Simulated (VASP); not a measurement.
# AgI2 (P-3m1) in VASP: notebook

One crystal, AgI2, is run at these levels: PBE+D3(BJ); tasks: relaxation of cell and atoms, single point.

All numbers are computed with VASP 6.6.1; they aren't measurements. Logs are shortened: lines on timing, memory, paths and dates and some standing lists are left out, and cuts for length are marked.

## (1) The cell of the first run

It takes space group P-3m1 (No. 164, trigonal). The conventional cell has a = 3.721 Å, b = 3.721 Å, c = 6.596 Å, α = 90.00°, β = 90.00°, γ = 120.00°. Around Ag (site symmetry -3m) lie 6 I at 2.67 Å. Around I (site symmetry 3m) lie 3 Ag at 2.67 Å.

The cell was built by a generator and needn't be a form met in nature.

## (2) Relaxation of cell and atoms, PBE+D3(BJ) (sheets of the VS2 type stacked, one a cell (P-3m1, No. 164))

INCAR reads:

```
ALGO = Normal ; EDIFF = 1E-6
EDIFFG = -0.04 ; ENCUT = 600
GGA = PE ; IBRION = 2
ISIF = 3 ; ISMEAR = 0
IVDW = 12 ; LASPH = True
LCHARG = False ; LREAL = False
LWAVE = False ; NELM = 100
NSW = 90 ; PREC = Accurate
SIGMA = 0.1
```

KPOINTS reads:

```
k-points
0
Gamma
  6 6 4
```

POSCAR reads:

```
AgI2
1.0
    3.7209524000      0.0000000000      0.0000000000
   -1.8604762000      3.2224393000      0.0000000000
    0.0000000000      0.0000000000      6.5956342300
Ag I
1 2
Direct
    0.0000000000      0.0000000000      0.0000000000
    0.3333333300      0.6666666700      0.2407375900
    0.6666666700      0.3333333300      0.7592624100
```

Potentials or basis: VASP PAW PBE potentials, release 64 (Ag, I).

The run is started by

```
> cat potpaw_PBE.64/Ag/POTCAR potpaw_PBE.64/I/POTCAR > POTCAR
> mpirun -np 1 vasp_std > vasp.out
```

OUTCAR:

```text
EDIFF = 1E-6
   EDIFFG = -0.04
   ENCUT = 600
   GGA = PE
   IBRION = 2
   ISIF = 3
   ISMEAR = 0
   IVDW = 12
   LASPH = True
   LREAL = False
   NELM = 100
   NSW = 90
   PREC = Accurate
 IVDW          = 12

 ion  position               nearest neighbor table
   1  0.000  0.000  0.000-   2 2.67   3 2.67   2 2.67   3 2.67   3 2.67   2 2.67
   2  0.333  0.667  0.241-   1 2.67   1 2.67   1 2.67
   3  0.667  0.333  0.759-   1 2.67   1 2.67   1 2.67

  LATTYP: Found a hexagonal cell.
 ALAT       =     3.7209524000
 C/A-ratio  =     1.7725661392

  Lattice vectors:

 A1 = (   3.7209524000,   0.0000000000,   0.0000000000)
 A2 = (  -1.8604762000,   3.2224393000,   0.0000000000)
 A3 = (   0.0000000000,   0.0000000000,   6.5956342300)

Analysis of symmetry for initial positions (statically):
=====================================================================
 Subroutine PRICEL returns:
 Original cell was already a primitive cell.

 Routine SETGRP: Setting up the symmetry group for a
 hexagonal supercell.

 Subroutine GETGRP returns: Found 12 space group operations
 (whereof 12 operations were pure point group operations)
 out of a pool of 24 trial point group operations.

The static configuration has the point symmetry D_3d.

Analysis of symmetry for dynamics (positions and initial velocities):
=====================================================================
 Subroutine PRICEL returns:
 Original cell was already a primitive cell.

 Routine SETGRP: Setting up the symmetry group for a
 hexagonal supercell.

 Subroutine GETGRP returns: Found 12 space group operations
 (whereof 12 operations were pure point group operations)
 out of a pool of 24 trial point group operations.

The dynamic configuration has the point symmetry D_3d.

 Subroutine INISYM returns: Found 12 space group operations
 (whereof 12 operations are pure point group operations),
 and found     1 'primitive' translations

----------------------------------------------------------------------------------------

                                     Primitive cell

  volume of cell :      79.0852

  direct lattice vectors                    reciprocal lattice vectors
     3.720952400  0.000000000  0.000000000     0.268748399  0.155161961  0.000000000
    -1.860476200  3.222439300  0.000000000     0.000000000  0.310323921  0.000000000
     0.000000000  0.000000000  6.595634230     0.000000000  0.000000000  0.151615442

  length of vectors
     3.720952400  3.720952396  6.595634230     0.310323921  0.310323921  0.151615442

  position of ions in fractional coordinates (direct lattice)
     0.000000000  0.000000000  0.000000000
     0.333333330  0.666666670  0.240737590
     0.666666670  0.333333330  0.759262410

  ion indices of the primitive-cell ions
   primitive index   ion index
                 1           1
                 2           2
                 3           3

----------------------------------------------------------------------------------------

 KPOINTS: k-points

Automatic generation of k-mesh.
 Grid dimensions read from file:
 generate k-points for:    6    6    4

 Generating k-lattice:

  Cartesian coordinates                     Fractional coordinates (reciprocal lattice)
     0.044791400  0.025860327  0.000000000     0.166666667  0.000000000  0.000000000
     0.000000000  0.051720654  0.000000000     0.000000000  0.166666667  0.000000000
     0.000000000  0.000000000  0.037903861     0.000000000  0.000000000  0.250000000

  Length of vectors
     0.051720654  0.051720654  0.037903861

  Shift w.r.t. Gamma in fractional coordinates (k-lattice)
     0.000000000  0.000000000  0.000000000

 Subroutine IBZKPT returns following result:
 ===========================================

 Found     24 irreducible k-points:

 Following reciprocal coordinates:
            Coordinates               Weight
  0.000000  0.000000  0.000000      1.000000
  0.166667  0.000000  0.000000      6.000000
  0.333333  0.000000  0.000000      6.000000
  0.500000  0.000000  0.000000      3.000000
  0.166667  0.166667  0.000000      6.000000
  0.333333  0.166667  0.000000     12.000000
[... 16 lines left out ...]
  0.333333  0.166667  0.500000     12.000000
  0.333333  0.333333  0.500000      2.000000
   k-points           NKPTS =     24   k-points in BZ     NKDIM =     24   number of bands    NBANDS=     16
   number of dos      NEDOS =    301   number of ions     NIONS =      3
   total plane-waves  NPLWV =  48600
   dimension x,y,z NGX =    30 NGY =   30 NGZ =   54
   dimension x,y,z NGXF=    60 NGYF=   60 NGZF=  108
   ions per type =               1   2
   NGX,Y,Z   is equivalent  to a cutoff of  13.40, 13.40, 13.61 a.u.
   NGXF,Y,Z  is equivalent  to a cutoff of  26.81, 26.81, 27.22 a.u.
 SYSTEM =  unknown system
   PREC   = accura    normal or accurate (medium, high low for compatibility)
   ISTART =      0    job   : 0-new  1-cont  2-samecut
   ICHARG =      2    charge: 1-file 2-atom 10-const
   ISPIN  =      1    spin polarized calculation?
   LNONCOLLINEAR =      F non collinear calculations
   LSORBIT =      F    spin-orbit coupling
   LASPH  =      T    aspherical Exc in radial PAW
   ENCUT  =  600.0 eV  44.10 Ry    6.64 a.u.   7.43  7.43 13.17*2*pi/ulx,y,z
   NELM   =    100;   NELMIN=  2; NELMDL= -5     # of ELM steps
   EDIFF  = 0.1E-05   stopping-criterion for ELM
   LREAL  =      F    real-space projection
   EDIFFG = -.4E-01   stopping-criterion for IOM
   NSW    =     90    number of steps for IOM
   IBRION =      2    ionic relax: 0-MD 1-quasi-New 2-CG
   NFREE  =      1    steps in history (QN), initial steepest desc. (CG)
   ISIF   =      3    stress and relaxation
   ISYM   =      2    0-nonsym 1-usesym 2-fastsym
   POTIM  = 0.5000    time-step for ionic-motion
   TEBEG  =    0.0;   TEEND  =   0.0 temperature during run
   PSTRESS=    0.0 pullay stress
   NELECT =      25.0000    total number of electrons
   NUPDOWN=      -1.0000    fix difference up-down
   EMIN   =  10.00;   EMAX   =-10.00  energy-range for DOS
   EFERMI =   0.00;   METHOD = LEGACY
   ISMEAR =     0;   SIGMA  =   0.10  broadening in eV -4-tet -1-fermi 0-gaus
   EFERMI_NEDOS =   21; number of points for ismear=-14 and -15
   IALGO  =     38    algorithm
   IMIX   =      4    mixing-type and parameters
     AMIX     =   0.40;   BMIX     =  1.00
     AMIX_MAG =   1.60;   BMIX_MAG =  1.00
  volume/ion in A,a.u.               =      26.36       177.90
  Fermi-wavevector in a.u.,A,eV,Ry     =   1.115209  2.107440 16.921452  1.243692
  Thomas-Fermi vector in A             =   2.251812
   LORBIT       =      0    0 simple, 1 ext, 2 COOP (PROOUT), +10 PAW based schemes
   GGA     = PE    functional components
   LHFCALC =     F    Hartree Fock is set to
   AEXX    =    0.0000 exact exchange contribution
   IVDW    =    12    specifies the selected vdW correction
   LEPSILON=     F    determine dielectric tensor
   LRPA    =     F    only Hartree local field effects (RPA)
 conjugate gradient relaxation of ions
 non-spin polarized calculation
 Gauss-broadening in eV      SIGMA  =   0.10
  energy-cutoff  :      600.00
  volume of cell :       79.09
 maximum number of plane-waves:      2673
 NGX is ok and might be reduce to    30
   NGX = 15   NGY = 15   NGZ = 27

--------------------------------------- Ionic step        1  -------------------------------------------

 number of electron      24.9999997 magnetization

 Free energy of the ion-electron system (eV)
  ---------------------------------------------------
  ext. energy  EPLUGINS =         0.00000000
  ---------------------------------------------------
  free energy    TOTEN  =        -4.73323430 eV

  energy without entropy =       -4.72092532  energy(sigma->0) =       -4.72707981

------------------------ aborting loop because EDIFF is reached ----------------------------------------

 Edisp (eV)   -1.37689

 E8    (eV) :    -0.6126

  FORCE on cell =-STRESS in cart. coord.  units (eV):
  Direction    XX          YY          ZZ          XY          YZ          ZX
  --------------------------------------------------------------------------------------
  -------------------------------------------------------------------------------------
  Total       8.36951     8.36951     8.00600     0.00000     0.00000     0.00000
  in kB     169.55682   169.55682   162.19256     0.00000     0.00000     0.00000
  external pressure =      167.10 kB  Pullay stress =        0.00 kB
[... 100 lines left out ...]
  FREE ENERGIE OF THE ION-ELECTRON SYSTEM (eV)
  ---------------------------------------------------
  free  energy   TOTEN  =        -7.0284142081 eV

  energy  without entropy=       -7.0068301733  energy(sigma->0) =       -7.01762219

 E-fermi :   4.4980     XC(G=0):  -9.2300

 val. band max:        4.4714322248   @ k =   0.1667   0.0000   0.2500
 cond. band min:       4.5307850712   @ k =   0.3333   0.1667   0.5000
 fundamental gap:      0.0593528464
 Fermi energy:         4.4980459877

 k-point     1 :       0.0000    0.0000    0.0000
  band No.  band energies     occupation
      1      -8.5688      2.00000
      2      -7.3605      2.00000
      3      -0.3739      2.00000
      4       0.2301      2.00000
      5       0.2301      2.00000
      6       1.0386      2.00000
[... 8 lines left out ...]
     15       8.6593      0.00000
     16      11.1501      0.00000
[... 420 lines left out ...]
  band No.  band energies     occupation
      1      -7.6146      2.00000
      2      -7.6146      2.00000
      3       0.2333      2.00000
      4       0.2333      2.00000
      5       0.7177      2.00000
      6       0.7177      2.00000
[... 8 lines left out ...]
     15      10.3873      0.00000
     16      10.3873      0.00000

[... ionic steps 4 to 25 ...]

--------------------------------------- Ionic step       26  -------------------------------------------

 number of electron      25.0000002 magnetization

------------------------ aborting loop because EDIFF is reached ----------------------------------------

 Edisp (eV)   -1.17563

 E8    (eV) :    -0.5237
[... 71 lines left out ...]
  energy  without entropy=       -7.1032314882  energy(sigma->0) =       -7.11211843

--------------------------------------- Ionic step       28  -------------------------------------------

 number of electron      25.0000001 magnetization

 Free energy of the ion-electron system (eV)
  ---------------------------------------------------
  ext. energy  EPLUGINS =         0.00000000
  ---------------------------------------------------
  free energy    TOTEN  =        -5.94239281 eV

  energy without entropy =       -5.92570937  energy(sigma->0) =       -5.93405109

 E-fermi :   4.7965     XC(G=0):  -9.3430

 val. band max:        4.7815270684   @ k =   0.1667   0.0000   0.2500
 cond. band min:       4.8388322945   @ k =   0.3333   0.1667   0.5000
 fundamental gap:      0.0573052261
 Fermi energy:         4.7965272186

 k-point     1 :       0.0000    0.0000    0.0000
  band No.  band energies     occupation
      1      -8.4230      2.00000
      2      -7.1143      2.00000
      3      -0.2255      2.00000
      4       0.4509      2.00000
      5       0.4509      2.00000
      6       1.2683      2.00000
[... 8 lines left out ...]
     15       8.9026      0.00000
     16      11.4326      0.00000
[... 469 lines left out ...]
  FREE ENERGIE OF THE ION-ELECTRON SYSTEM (eV)
  ---------------------------------------------------
  free  energy   TOTEN  =        -7.1219963672 eV

  energy  without entropy=       -7.1053129301  energy(sigma->0) =       -7.11365465

 reached required accuracy - stopping structural energy minimisation
```

Run time: 7.9 min. Hardware: 1 thread of Intel Xeon Platinum 8559C (Emerald Rapids), shared host; peak memory 0.24 GiB.

What came out:

| Property | Result |
| --- | --- |
| Free energy | -7.1220 eV |
| Relaxed volume | 30.61 Å³/atom |
| Relaxed cell | a = 4.231 Å, b = 4.231 Å, c = 5.924 Å, α = 90.00°, β = 90.00°, γ = 120.00° |
| Space group after relaxing (to 0.05 Å) | P-3m1 (No. 164) |
| Energy gained by relaxing | 337.3 meV/atom |
| Ionic steps | 28 |
| Pressure after relaxing | 0.0 GPa |
| Largest force after relaxing | 0.015 eV/Å |
| Band gap on the k mesh | none (metal or under the smearing width) |
| Dispersion energy per atom | -0.393 eV |

Forces on the atoms (eV/Å):
```
Ag   0.000  0.000  0.000
I    0.000  0.000 -0.015
I    0.000  0.000  0.015
```

Stress tensor (GPa, compression positive):
```
 0.03  0.00  0.00
 0.00  0.03  0.00
 0.00  0.00 -0.17
```

Step by step:
```
step  energy change (eV)  largest force (eV/Å)  pressure (GPa)  volume (Å³)
   1              0.0000                2.4494           16.71        79.09
   2             -0.6097                0.6796           -4.15       114.91
   3             -0.9183                0.0196           -0.14        97.95
   4             -0.9183                0.0468            0.06        97.54
   5             -0.9209                0.0584            0.07        97.47
   6             -0.9275                0.0974            0.08        97.25
   7             -0.9375                0.1990            0.14        96.69
   8             -0.9540                0.4266            0.38        95.16
   9             -0.9091                0.5555            1.51        90.33
  10             -0.9547                0.5336            0.63        94.22
  11             -0.9460                0.6013            1.03        92.27
  12             -0.9542                0.5803            0.77        93.44
  13             -0.9559                0.5690            0.73        93.48
  14             -0.9601                0.5351            0.56        93.60
  15             -0.9652                0.4637            0.23        93.81
  16             -0.9604                0.3075           -0.31        94.14
  17             -0.9656                0.4228            0.06        93.92
  18             -0.9682                0.4112            0.05        93.92
  19             -0.9756                0.3751           -0.03        93.94
  20             -0.9880                0.3012           -0.17        93.95
  21             -1.0035                0.1498           -0.43        93.94
  22             -0.9946                0.1616           -0.87        93.72
  23             -1.0066                0.0494           -0.57        93.90
  24             -1.0099                0.0671           -0.14        92.63
  25             -1.0102                0.0730            0.03        92.19
  26             -1.0102                0.0741            0.06        92.12
  27             -1.0109                0.0523            0.04        92.04
  28             -1.0119                0.0152           -0.04        91.82
```

Final structure:
```xyz
3
Lattice="4.2308 0.0000 0.0000 -2.1154 3.6639 0.0000 0.0000 0.0000 5.9236" Properties=species:S:1:pos:R:3 pbc="T T T"
Ag    0.0000    0.0000    0.0000
I     0.0000    2.4426    1.6297
I     2.1154    1.2213    4.2939
```

Levels at points of the mesh, in eV from the Fermi level:
| k point | band 10 | band 11 | band 12 | band 13 | band 14 | band 15 | band 16 |
| --- | --- | --- | --- | --- | --- | --- | --- |
| (0.00, 0.00, 0.00) | -0.82 | -0.51 | -0.51 | -0.06 | 3.05 | 4.11 | 6.64 |
| (0.50, 0.00, 0.00) | -2.82 | -2.52 | -0.93 | 0.19 | 3.72 | 5.23 | 5.33 |
| (0.00, 0.00, 0.50) | -1.35 | -1.35 | 0.11 | 0.11 | 4.61 | 4.74 | 6.10 |
| (0.50, 0.00, 0.50) | -1.70 | -1.26 | -0.89 | -0.31 | 3.37 | 4.75 | 5.96 |

Caveat: the volume moved by over 15 % at a fixed basis, so the end points are rough; an odd number of electrons without spin polarisation forces a metal; a magnetic or distorted state may lie lower. The run has no spin-orbit coupling, so splittings on I are missing.

## (3) Single point, PBE+D3(BJ) (sheets of the VS2 type stacked, one a cell (P-3m1, No. 164))

INCAR reads:

```
  PREC = Accurate
  ENCUT = 520
  EDIFF = 1E-6
  ISMEAR = 0
  SIGMA = 0.1
  LREAL = F
  LASPH = T
  NELM = 100
  ALGO = Normal
  ISIF = 2
  LWAVE = F
  LCHARG = F
  GGA = PE
  IVDW = 12
  NBANDS = 20
```

KPOINTS reads:

```
Automatic mesh
0
Gamma
  6 6 4
```

POSCAR is that of step 2.

Potentials or basis: VASP PAW PBE potentials, release 64 (Ag, I).

The run is started by

```
> cat potpaw_PBE.64/Ag/POTCAR potpaw_PBE.64/I/POTCAR > POTCAR
> mpirun -np 1 vasp_std > vasp.out
```

It took 22 s on 1 thread of Intel Xeon Platinum 8559C (Emerald Rapids), shared host; peak memory 0.2 GiB.

The run converged. Its results:

```
Free energy                : -6.1101 eV
Pressure                   : 16.7 GPa
Largest force              : 2.450 eV/Å
Band gap on the k mesh     : none (metal or under the smearing width)
Dispersion energy per atom : -0.459 eV
```

Forces on the atoms (eV/Å):
```
Ag   0.000  0.000  0.000
I    0.000  0.000  2.450
I    0.000  0.000 -2.450
```

Stress tensor (GPa, compression positive):
```
16.96  0.00  0.00
 0.00 16.96  0.00
 0.00  0.00 16.21
```

Levels at points of the mesh, in eV from the Fermi level:
| k point | band 8 | band 9 | band 10 | band 11 | band 12 | band 13 | band 14 | band 15 | band 16 | band 17 |
| --- | --- | --- | --- | --- | --- | --- | --- | --- | --- | --- |
| (0.00, 0.00, 0.00) | -3.98 | -1.14 | -0.58 | -0.58 | 0.57 | 0.57 | 4.38 | 4.68 | 7.08 | 7.08 |
| (0.50, 0.00, 0.00) | -4.31 | -3.62 | -3.49 | -2.46 | -0.53 | 0.30 | 3.66 | 4.85 | 5.52 | 7.10 |
| (0.00, 0.00, 0.50) | -3.21 | -3.20 | -0.71 | -0.71 | 0.74 | 0.74 | 4.90 | 5.99 | 6.93 | 6.93 |
| (0.50, 0.00, 0.50) | -4.31 | -3.73 | -2.49 | -2.25 | -0.07 | -0.06 | 3.09 | 4.18 | 5.11 | 6.31 |

Caveat: so large a pressure means that the cell lies far from this level's equilibrium, or that cutoff or potentials fall short; an odd number of electrons without spin polarisation forces a metal; a magnetic or distorted state may lie lower. The run has no spin-orbit coupling, so splittings on I are missing.
